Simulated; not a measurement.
## SiC: modes against the lattice constant

Method: DFT PBEsol, scalar-relativistic, plane waves, PAW. Cutoff 420 eV, 16×16×16 k-points (Γ-centred), Fermi-Dirac smearing of 0.15 eV. No spin polarisation. Phonons by linear response, acoustic sum rule imposed.

The cell is fixed (symmetry leaves no force on the atoms) and stands under 5.7 GPa:
```cif
data_structure
_symmetry_space_group_name_H-M 'Pm-3m'
_symmetry_Int_Tables_number 221
_cell_length_a 2.5954
_cell_length_b 2.5954
_cell_length_c 2.5954
_cell_angle_alpha 90.000
_cell_angle_beta 90.000
_cell_angle_gamma 90.000
_cell_volume 17.48
loop_
_atom_site_label
_atom_site_type_symbol
_atom_site_symmetry_multiplicity
_atom_site_Wyckoff_symbol
_atom_site_fract_x
_atom_site_fract_y
_atom_site_fract_z
_atom_site_occupancy
Si1 Si 1 a 0.00000 0.00000 0.00000 1
C1 C 1 b 0.50000 0.50000 0.50000 1
```

Its imaginary modes show that this cell, the ideal cubic caesium chloride prototype, isn't a minimum of the energy. In a metal, frequencies and elastic constants depend on the k mesh and the smearing, soft modes and shear constants most.

How do the optical zone-centre modes (counted from the lowest optical one, degenerate ones once; i marks imaginary ones) of this metal change over a = 2.595 and 2.639 Å?

Results:

| a (Å) | 2.595 | 2.639 |
| --- | --- | --- |
| pressure (GPa) | 5.7 | -3.6 |
| mode 1 (cm⁻¹) | 321i | 341i |

Cost: 2 runs of about 0.29 core-minutes in all, on Intel Xeon 6975P-C (Granite Rapids) (shared hosts).